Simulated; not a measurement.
A crystal relaxed with r2SCAN in a plane-wave code has space group P4/mmm (No. 123) and a = 3.552 Å, c = 4.823 Å.

| atom | site | x | y | z |
| --- | --- | --- | --- | --- |
| F | 1a | 0.0000 | 0.0000 | 0.0000 |
| Xx | 1b | 0.0000 | 0.0000 | 0.5000 |
| Br | 1d | 0.5000 | 0.5000 | 0.5000 |
| Xx | 1c | 0.5000 | 0.5000 | 0.0000 |

The r2SCAN gap is direct at R: 6.21 eV. With HSE06 the gap is 6.79 eV and direct, at R. Meshes: r2SCAN 8×8×6, HSE06 6×6×4. r2SCAN's ε∞ is 2.7 along x and y, 2.5 along z.

Q: Which element is Xx?
A. Cu
B. Li
C. Au
D. K

A: B. Xx is Li: Li2BrF as one 4-atom ordering (P4/mmm) on the rocksalt lattice. F is surrounded by 6 Li at 2.41–2.51 Å; Li is surrounded by 2 F at 2.41 Å and 4 Br at 2.51 Å; Br is surrounded by 6 Li at 2.41–2.51 Å; Li is surrounded by 2 Br at 2.41 Å and 4 F at 2.51 Å.

No spin polarisation and no zero-point or thermal motion; the cell was built from a prototype and may be hypothetical.

The runs are scalar-relativistic, without spin-orbit coupling.

The meshes of the hybrids are coarse, so their gaps aren't converged to the digits shown.

Time and hardware: 7 timed runs behind this (inputs of 4 atoms) took 2.6 to 53 s of wall time each (median 18 s), on 2 threads (processor not recorded). For example: r2SCAN single point, 5.2 s; r2SCAN relaxation, 9.9 s; HSE06 single point, 53 s. The times give a sense of scale, and aren't a controlled comparison. The program was a development build.
